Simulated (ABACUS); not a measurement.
## PtS under changes of volume

One of the cells (18.569 Å³/atom); the others are scaled copies at fixed shape and fractional positions:

```
CELL_PARAMETERS angstrom
3.52876 0.00000 0.00000
-1.76438 3.05600 0.00000
0.00000 0.00000 3.44390
ATOMIC_POSITIONS crystal
Pt 0.00000 0.00000 0.00000
S 0.66667 0.33333 0.50000
```

The cell comes from a database or a generator and needn't be the stable form of this composition.

* Program: ABACUS 3.10.1
* Functional: PBE
* Potentials or basis: PseudoDojo NC SR 0.4.1 PBE standard
* Cutoff: 1143 eV
* Density cutoff: 4572 eV
* Basis: plane waves
* k mesh: 9 × 9 × 8
* Occupations: fermi-dirac, width 0.05 eV
* Spin: no spin polarisation

```csv
volume (Å³/atom),energy over the lowest point (meV/atom),pressure (GPa)
17.455,0.00,-5.9
17.827,16.40,-8.2
18.198,37.65,-10.1
18.569,63.13,-11.8
18.941,92.28,-13.3
19.312,?,?
19.683,159.66,-15.7
```

Task: What does the run at 19.312 Å³/atom give?

Result: Energy over the lowest point 124.60 meV/atom; pressure -14.6 GPa.

Worked out: A Birch-Murnaghan fit of order 3 (a polynomial in V^(-2/3)) to the other rows has no minimum within the range. It gives 124.61 meV/atom at 19.312 Å³/atom, against the run's 124.60, and -dE/dV = -14.6 GPa, against -14.6.

Energies are extrapolated to zero smearing.

Timing: 7 timed runs behind this (PBE equation of state; inputs of 2 atoms) took 29 to 30 s of wall time each (median 30 s), on 4 MPI ranks of Intel Xeon Platinum 8259CL (Skylake/Cascade Lake). Launch command: `OMP_NUM_THREADS=1 mpirun -np 4 abacus > log`. The hosts were shared, so the times are rough.
